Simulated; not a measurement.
Level of theory: DFT PBE, scalar-relativistic, plane waves, PAW. All cells share a 420 eV cutoff and Γ-centred k meshes spaced at most about 0.3 Å⁻¹ (2π included). No spin polarisation.

Temperature and zero-point effects are left out.

Two forms of Si₇Ge were relaxed alike.

A.

```
Si Ge
1.0
     5.50090    0.00000    0.00000
     0.00000    5.50090    0.00000
     0.00000    0.00000    5.50090
Si Ge
7 1
Direct
  0.00000 0.50000 0.50000
  0.74706 0.74706 0.25294
  0.50000 0.00000 0.50000
  0.50000 0.50000 0.00000
  0.74706 0.25294 0.74706
  0.25294 0.74706 0.74706
  0.25294 0.25294 0.25294
  0.00000 0.00000 0.00000
```

B.

```
Si Ge
1.0
     3.89025    2.24604    6.35174
    -3.89025    2.24604    6.35174
     0.00000   -4.49208    6.35174
Si Ge
14 2
Direct
  0.56244 0.56244 0.56244
  0.43756 0.43756 0.43756
  0.56246 0.06267 0.56246
  0.43754 0.93733 0.43754
  0.56246 0.56246 0.06267
  0.43754 0.43754 0.93733
  0.06267 0.56246 0.56246
  0.93733 0.43754 0.43754
  0.06405 0.55786 0.06405
  0.06405 0.06405 0.55786
  0.55786 0.06405 0.06405
  0.93595 0.93595 0.44214
  0.44214 0.93595 0.93595
  0.93595 0.44214 0.93595
  0.93586 0.93586 0.93586
  0.06414 0.06414 0.06414
```

**Question.** Which form is favoured at zero pressure, and by what margin per atom?

**Answer.** They are level within the accuracy (under 1 meV/atom apart). A has Si and Ge ordered on diamond sites, space group P-43m (No. 215), 20.8 Å³/atom and a gap of 0.42 eV on its mesh; B has Si and Ge ordered on diamond sites, space group R-3m (No. 166), 20.8 Å³/atom and a gap of 0.54 eV. Counting Si atoms around Ge (those within 1.25 times the shortest such distance or 1.15 times the sum of covalent radii, 1.27 where that leaves under three), A has Ge 4 and B has Ge 3. Origin: A, reached from a Materials Project cell, among other starts; B, invented.

Kohn–Sham gaps at this level usually fall short of measured ones. Cells relaxed within their symmetry can be saddle points.
